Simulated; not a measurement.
## Sb started on a F site in rocksalt NaF, 64 atoms, charge −1

All numbers come from an electronic-structure code (PAW, plane waves, no spin–orbit coupling) at the single k point (¼, ¼, ¼) without its symmetry partners. The atoms were relaxed with PBEsol in a fixed cell; other functionals are single points on those atoms unless said otherwise. The valence top and gap of the host come from its small cell on a dense mesh, with the band extrema sought between the mesh points, lined up by the mean potential, PBEsol gap 6.20 eV, HSE06 gap 8.50 eV. The charge correction uses an assumed dielectric constant of 5.1.

Relaxed structure:

```cif
data_structure
_symmetry_space_group_name_H-M 'P 1'
_symmetry_Int_Tables_number 1
_cell_length_a 9.2600
_cell_length_b 9.2600
_cell_length_c 9.2600
_cell_angle_alpha 90.000
_cell_angle_beta 90.000
_cell_angle_gamma 90.000
_cell_volume 794.02
loop_
_atom_site_label
_atom_site_type_symbol
_atom_site_fract_x
_atom_site_fract_y
_atom_site_fract_z
_atom_site_occupancy
F1 F 0.24919 0.99943 0.99984 1
F2 F 0.24943 0.99882 0.50000 1
F3 F 0.24964 0.49949 0.99992 1
F4 F 0.74928 0.99955 0.99979 1
F5 F 0.74939 0.99956 0.49978 1
F6 F 0.74951 0.49969 0.99983 1
F7 F 0.75042 0.49944 0.49981 1
F8 F 0.99765 0.24829 0.99986 1
F9 F 0.98148 0.23149 0.49988 1
F10 F 0.99914 0.74973 0.99818 1
F11 F 0.99111 0.75783 0.49951 1
F12 F 0.49940 0.24948 0.00136 1
F13 F 0.50836 0.24084 0.49994 1
F14 F 0.50064 0.75121 0.99989 1
F15 F 0.51758 0.76754 0.49977 1
F16 F 0.99799 0.99924 0.24877 1
F17 F 0.99871 0.99771 0.75007 1
F18 F 0.98207 0.49957 0.23256 1
F19 F 0.99022 0.49913 0.75928 1
F20 F 0.49959 0.00139 0.24948 1
F21 F 0.50039 0.99990 0.75095 1
F22 F 0.50941 0.50043 0.24030 1
F23 F 0.51736 0.50037 0.76732 1
F24 F 0.24834 0.23944 0.24020 1
F25 F 0.24829 0.23172 0.76747 1
F26 F 0.24934 0.76697 0.23242 1
F27 F 0.24961 0.75896 0.75939 1
F28 F 0.74762 0.24921 0.24939 1
F29 F 0.74908 0.24849 0.75097 1
F30 F 0.74962 0.75088 0.24876 1
F31 F 0.75121 0.75008 0.75000 1
Sb1 Sb 0.25101 0.49836 0.49974 1
Na1 Na 0.99896 0.99888 0.99939 1
Na2 Na 0.99282 0.99539 0.49943 1
Na3 Na 0.99300 0.49905 0.99673 1
Na4 Na 0.96876 0.48924 0.49139 1
Na5 Na 0.49950 0.00058 0.00021 1
Na6 Na 0.50551 0.00351 0.50035 1
Na7 Na 0.50562 0.50001 0.00299 1
Na8 Na 0.53233 0.51164 0.50874 1
Na9 Na 0.24894 0.24316 0.00302 1
Na10 Na 0.23696 0.21691 0.50791 1
Na11 Na 0.24988 0.75590 0.99669 1
Na12 Na 0.25956 0.78052 0.49122 1
Na13 Na 0.74826 0.24937 0.00019 1
Na14 Na 0.74554 0.24339 0.50012 1
Na15 Na 0.74991 0.74992 0.99933 1
Na16 Na 0.75359 0.75606 0.49944 1
Na17 Na 0.24896 0.00248 0.24355 1
Na18 Na 0.24959 0.99620 0.75611 1
Na19 Na 0.24012 0.50877 0.21799 1
Na20 Na 0.25622 0.49182 0.78170 1
Na21 Na 0.74857 0.00026 0.24944 1
Na22 Na 0.74949 0.99935 0.75020 1
Na23 Na 0.74638 0.49994 0.24360 1
Na24 Na 0.75291 0.49916 0.75615 1
Na25 Na 0.00132 0.25276 0.25273 1
Na26 Na 0.00222 0.25145 0.74689 1
Na27 Na 0.00287 0.74599 0.25228 1
Na28 Na 0.00415 0.74482 0.74509 1
Na29 Na 0.49391 0.25494 0.25498 1
Na30 Na 0.49458 0.25419 0.74656 1
Na31 Na 0.49618 0.74756 0.25285 1
Na32 Na 0.49703 0.74649 0.74682 1
```

Chemical potentials μ are those of reference phases of the elements at zero temperature by the same functional (the usual solids, diamond for C, grey Sn, and the molecules H2, N2, O2, F2, Cl2, Br2 and S8).

```tsv
functional	E(defect) − E(host) − Σ nμ + q·E_VBM (eV)	monopole (eV)	alignment (eV)	formation energy at E_F = VBM (eV)	moment (μB)	wall time, shared host
PBEsol	15.95	0.43	-0.14	16.24	1.0	18 s on NVIDIA H100 (relaxation)
```

(1) Estimate the formation energy and moment that HSE06 gives on these atoms.

(2) How does the monopole term follow by hand for this cubic cell?

HSE06 one-electron levels near the gap (the ten most localised at most), from the host's valence top, not corrected for the charge's images:

| level (eV) | spin | filling | atoms sharing it | element of the atom with most weight |
| --- | --- | --- | --- | --- |
| 5.28 | up | 1.00 | 3.0 | Sb |
| 5.89 | up | 1.00 | 3.4 | Sb |
| 5.91 | up | 1.00 | 3.3 | Sb |
| 6.13 | down | 1.00 | 3.5 | Sb |
| 6.16 | down | 1.00 | 3.4 | Sb |
| 7.62 | down | 0.00 | 3.6 | Sb |

PBEsol tends to spread a hole over several anions where a hybrid would trap it on one, and single points on PBEsol atoms lack that distortion.

All elements are taken at their own reference at once; growth conditions shift these energies, within the limits that competing phases set.

One k point and a cell of this size can leave errors of several tenths of an eV in such numbers.

Results:

(1) 18.18 eV at E_F = VBM (17.89 eV before the monopole term 0.43 eV and the alignment -0.14 eV), moment 1.0 μB.

(2) q²·α·e²/(4πε₀)/(2εL) with the Madelung constant α = 2.837 and e²/4πε₀ = 14.40 eV·Å: 1 × 2.837 × 14.40 / (2 × 5.1 × 9.260) = 0.43 eV.
